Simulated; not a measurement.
An input:

```yaml
crystal:
  lattice:
    - [2.6245134425, 0.0, 0.0]
    - [-1.3122567213, 2.2728953138, 0.0]
    - [0.0, 0.0, 8.9950614675]
  atoms:
    - { symbol: Fe, position: [0.0, 0.0, 0.0], spin: 2.664 }
    - { symbol: Fe, position: [1.0, 1.0, 0.5], spin: 2.664 }
    - { symbol: Fe, position: [0.3333333333, 0.6666666667, 0.25], spin: 2.668 }
    - { symbol: Fe, position: [0.6666666667, 0.3333333333, 0.75], spin: 2.668 }
hamiltonian:
  xc: rpbe
  pseudopotentials:
    kind: paw
    paw:
      Fe: "pseudopotentials/Fe.paw"
basis:
  ecutwfc: 420
  fft_grid_basis: typed
kpoints:
  mp_grid: { grid: [16, 16, 4], shift: [0, 0, 0] }
magnetization:
  spin_polarized: true
scf:
  occupations: { method: fermi_dirac, width: 0.05 }
  lower_state_search: "off"
output:
  stress: true
```

and its output:

```
Engine: dft, x86_64-unknown-linux-gnu
Pseudopotentials: kind: paw
Pseudopotential: Fe, paw, valence charge 16, recommended cutoff 420 eV (normal) 
Functional definition: RPBE
  parameter kappa = 0.804
  parameter beta = 0.06672455060314922
  exchange = rpbe_x(kappa = kappa, mu = beta*pi^2/3)
  correlation = pbe_c(beta = beta)
Crystal: 4 atoms, lattice volume = 53.658 Å³
Basis set: ecut = 420 eV, 1069 PW (Γ)
Bands: 45, of which v1, the nominal top of the filled ones, is band 32 counted from 1 (31 counted from 0)
Symmetry: 24 space group operations
Space group: P63/mmc (ITA 194), of the structure as read, at distance tolerance 3.8e-5 Å
Magnetic group: BNS 194.263 (UNI 1493), of the structure as read, at distance tolerance 3.8e-5 Å
k-points: 90 of 1024
Non-local potential: Fe, projectors of the file, l = 0: 3, l = 1: 2, l = 2: 3, l = 3: 1
PAW form: soft (Blöchl's): semilocal exchange-correlation on the pseudo side does not see the compensation charge
PAW frozen core: Fe, regenerated for the run's functional, and the local potential with it (the file was generated under x = pbe(κ = 0.804, μ = 0.2195149727645171), c = pbe(β = 0.06672455060314922))
PAW one-centre angular grid: Fe, 590 points (default); XC on 64 Gauss nodes
Initial density: superposition of atomic densities (chi_scale 0.1, normalization cell)
Starting moments: Σ|m| = 10.664 μB on 4 of 4 sites
Initial wavefunctions: pseudopotential atomic-orbital guess
Functional: x = rpbe, c = pbe(β = 0.06672455060314922)
iter 1 solved again at ethr=3.92e-4 eV; its pass at ethr=3.10e-3 eV (dr2=2.51e-1 eV) is discarded
SCF iter   1: F=—  HF=-17939.496358 eV  |F-HF|=—  |Δ(HF+E_count)|=         —  Δρ=4.16e-2 (↑1.56e-2 ↓4.16e-2)  dr2=2.53e-1  dr2_m=3.73e-1  M=10.584 μB ∫|m|=10.635 μB  β_m=1.00  ethr=3.92e-4  ⟨swp⟩=1.5  Hψ=35901  notcnv=0
spin=Collinear: Kerker preconditioning applied to the charge; magnetization (m = ρ↑ − ρ↓) channel mixes plain (no charge-response kernel on spin).
SCF iter   2: F=—  HF=-17939.879576 eV  |F-HF|=—  |Δ(HF+E_count)|=   3.83e-1  Δρ=2.07e-2 (↑6.61e-3 ↓2.07e-2)  dr2=1.23e-1  dr2_m=6.08e-2  M=10.589 μB ∫|m|=10.904 μB  β_m=1.00  ethr=3.92e-4  ⟨swp⟩=3.5  Hψ=15536  notcnv=0
SCF iter   3: F=—  HF=-17940.019974 eV  |F-HF|=—  |Δ(HF+E_count)|=   1.40e-1  Δρ=1.34e-2 (↑6.59e-3 ↓1.34e-2)  dr2=1.73e-1  dr2_m=1.78e-2  M=10.631 μB ∫|m|=11.064 μB  β_m=0.30  ethr=1.92e-4  ⟨swp⟩=2.2  Hψ=13776  notcnv=0  defer=383
SCF iter   4: F=—  HF=-17940.186469 eV  |F-HF|=—  |Δ(HF+E_count)|=   1.66e-1  Δρ=7.25e-3 (↑7.25e-3 ↓6.22e-3)  dr2=6.34e-3  dr2_m=1.87e-2  M=10.689 μB ∫|m|=11.140 μB  β_m=1.00  ethr=1.92e-4  ⟨swp⟩=2.0  Hψ=9562  notcnv=0  defer=453
SCF iter   5: F=—  HF=-17940.251324 eV  |F-HF|=—  |Δ(HF+E_count)|=   6.49e-2  Δρ=3.16e-3 (↑2.50e-3 ↓3.16e-3)  dr2=2.90e-3  dr2_m=2.99e-3  M=10.736 μB ∫|m|=11.224 μB  β_m=1.00  ethr=9.91e-6  ⟨swp⟩=2.9  Hψ=14905  notcnv=0  defer=491
SCF iter   6: F=—  HF=-17940.308690 eV  |F-HF|=—  |Δ(HF+E_count)|=   5.74e-2  Δρ=2.87e-3 (↑2.87e-3 ↓1.03e-3)  dr2=1.30e-3  dr2_m=1.69e-3  M=10.780 μB ∫|m|=11.283 μB  β_m=0.30  ethr=4.53e-6  ⟨swp⟩=2.0  Hψ=14808  notcnv=0  defer=511
Mixer restart at iter 6: flushing history
spin-set hold released at iteration 6 (site moments contracting): the magnetisation degrees of freedom join the quasi-Newton model from the next iteration; the mixer history was flushed
SCF iter   7: F=—  HF=-17940.346272 eV  |F-HF|=—  |Δ(HF+E_count)|=   3.76e-2  Δρ=3.32e-3 (↑3.32e-3 ↓1.68e-3)  dr2=9.92e-4  dr2_m=2.99e-3  M=10.813 μB ∫|m|=11.322 μB  β_m=0.65  ethr=2.03e-6  ⟨swp⟩=2.0  Hψ=13193  notcnv=0  defer=511
SCF iter   8: F=—  HF=-17940.388298 eV  |F-HF|=—  |Δ(HF+E_count)|=   4.20e-2  Δρ=4.39e-3 (↑1.46e-3 ↓4.39e-3)  dr2=1.49e-2  dr2_m=2.25e-3  M=10.920 μB ∫|m|=11.453 μB  β_m=0.72  ethr=1.55e-6  ⟨swp⟩=2.3  Hψ=15298  notcnv=0  defer=524
SCF iter   9: F=—  HF=-17940.390266 eV  |F-HF|=—  |Δ(HF+E_count)|=   1.97e-3  Δρ=6.41e-3 (↑2.71e-3 ↓6.41e-3)  dr2=4.95e-2  dr2_m=2.60e-3  M=10.928 μB ∫|m|=11.466 μB  β_m=0.59  ethr=1.55e-6  ⟨swp⟩=2.0  Hψ=15223  notcnv=0  defer=546  recentre
SCF iter  10: F=—  HF=-17940.388121 eV  |F-HF|=—  |Δ(HF+E_count)|=   2.15e-3  Δρ=1.16e-3 (↑1.16e-3 ↓6.90e-4)  dr2=8.41e-4  dr2_m=2.00e-4  M=10.933 μB ∫|m|=11.473 μB  β_m=0.50  ethr=1.55e-6  ⟨swp⟩=2.0  Hψ=15211  notcnv=0  defer=547
SCF iter  11: F=—  HF=-17940.387996 eV  |F-HF|=—  |Δ(HF+E_count)|=   1.25e-4  Δρ=1.03e-4 (↑1.01e-4 ↓1.03e-4)  dr2=4.71e-6  dr2_m=3.61e-6  M=10.937 μB ∫|m|=11.480 μB  β_m=0.73  ethr=1.31e-6  ⟨swp⟩=2.2  Hψ=10486  notcnv=0  defer=543
SCF iter  12: F=—  HF=-17940.387999 eV  |F-HF|=—  |Δ(HF+E_count)|=   3.32e-6  Δρ=5.35e-5 (↑5.35e-5 ↓4.10e-5)  dr2=1.19e-6  dr2_m=3.35e-7  M=10.938 μB ∫|m|=11.481 μB  β_m=0.86  ethr=7.36e-9  ⟨swp⟩=2.0  Hψ=12094  notcnv=0  defer=543
SCF iter  13: F=—  HF=-17940.388002 eV  |F-HF|=—  |Δ(HF+E_count)|=   2.35e-6  Δρ=3.48e-5 (↑3.48e-5 ↓2.05e-5)  dr2=8.90e-7  dr2_m=4.95e-8  M=10.938 μB ∫|m|=11.481 μB  β_m=0.93  ethr=1.86e-9  ⟨swp⟩=2.0  Hψ=11891  notcnv=0  defer=543
iter 14 met the thresholds in force, and the SCF goes on: an eigenvalue changes by 0.83 meV, over its tolerance of 0.50 meV (output.eigenvalues, Limitations)
SCF iter  14: F=-17940.388002 eV  HF=-17940.388002 eV  |F-HF|=2.80e-8  |Δ(HF+E_count)|=   1.11e-7  Δρ=8.53e-6 (↑3.92e-6 ↓8.53e-6)  dr2=4.98e-8  dr2_m=4.86e-9  M=10.938 μB ∫|m|=11.481 μB  β_m=0.97  ethr=1.56e-10  ⟨swp⟩=2.8  Hψ=27869  notcnv=0
SCF iter  15: F=-17940.388002 eV  HF=-17940.388002 eV  |F-HF|=2.59e-9  |Δ(HF+E_count)|=   5.57e-9  Δρ=2.37e-6 (↑6.37e-7 ↓2.37e-6)  dr2=3.55e-9  dr2_m=5.32e-10  M=10.938 μB ∫|m|=11.481 μB  ethr=7.78e-11  ⟨swp⟩=2.1  Hψ=23237  notcnv=0
SCF 1 converged in 15 iterations: F = -17940.388002 eV  dr2 = 3.55e-9
SCF converged after 15 iterations
an eigenvalue changed by more than its tolerance at an iteration that met the thresholds in force, so the SCF went on 1 time: the last check found none over its tolerance
Magnetization: 10.9378 μB (37.4689 up, 26.5311 down)
Absolute magnetization: 11.4815 μB (∫|ρ↑−ρ↓|, with the PAW one-centre terms)
Spin contamination: 0.2328 ħ² per cell (⟨S²⟩ above its minimum at these occupations)
Per-site moments (μB) at R_I (Å): [(2.790893124783537, 1.082611795036311), (2.790893124783536, 1.082611795036311), (2.7946019211282027, 1.082611795036311), (2.794601921128203, 1.082611795036311)]
Free energy (F): -17940.388002 eV
Harris-Foulkes:  -17940.388002 eV  (|F-HF|=2.59e-9)
Internal energy: -17940.343628 eV  (E = F + TS)
E sigma→0 (E₀):  -17940.365815 eV
Entropy (-TS):   -0.044374 eV (-11.094 meV/atom)
Fermi energy:    15.593635 eV
--- Per-component energies (eV) ---
  E_band       = -1043.048065
  E_kinetic    = 1382.185992
  E_local      = -9076.430466  (includes V_loc(G=0)·N_el)
  E_nonlocal   = 886.175228
  E_hartree    = 3783.987368
  E_xc         = -464.841304
  E_vxc        = -596.967839  (∫ρ·V_xc dr)
  E_paw        = -5492.402956  (= ΣΔE_a)
  E_vpaw       = -1205.990280  (= ΣTr[D̂ρ^β])
  E_aug_tail   = 0.003598  (compensation charges beyond the density's cutoff)
  E_ewald      = -8958.828612
  E_core_change = -0.192476  (= ΣΔE_core)
  E_smearing   = -0.044374  (= −TS)
  E_closure    = -0.000000  (closes the sum)
  Σ components = -17940.388002   (vs F -17940.388002, Δ=0.00e0)
--- Stress (GPa, compression-positive) ---
       -8.408298      -0.000000      -0.000000
       -0.000000      -8.408298       0.000000
       -0.000000       0.000000      -9.809998
  P = ⅓ Tr σ = -8.8755 GPa (-88.755 kbar)
```

Command:

```sh
dft run input.yaml --threads 2 --pin off --max-ram 5120MiB --backend cpu --events-out ev --progress --plain --runs-dir out
```

On 2 threads of Intel(R) Xeon(R) Platinum 8559C (Emerald Rapids) (shared host) this took about 10 s of wall time and 20 s of CPU time.
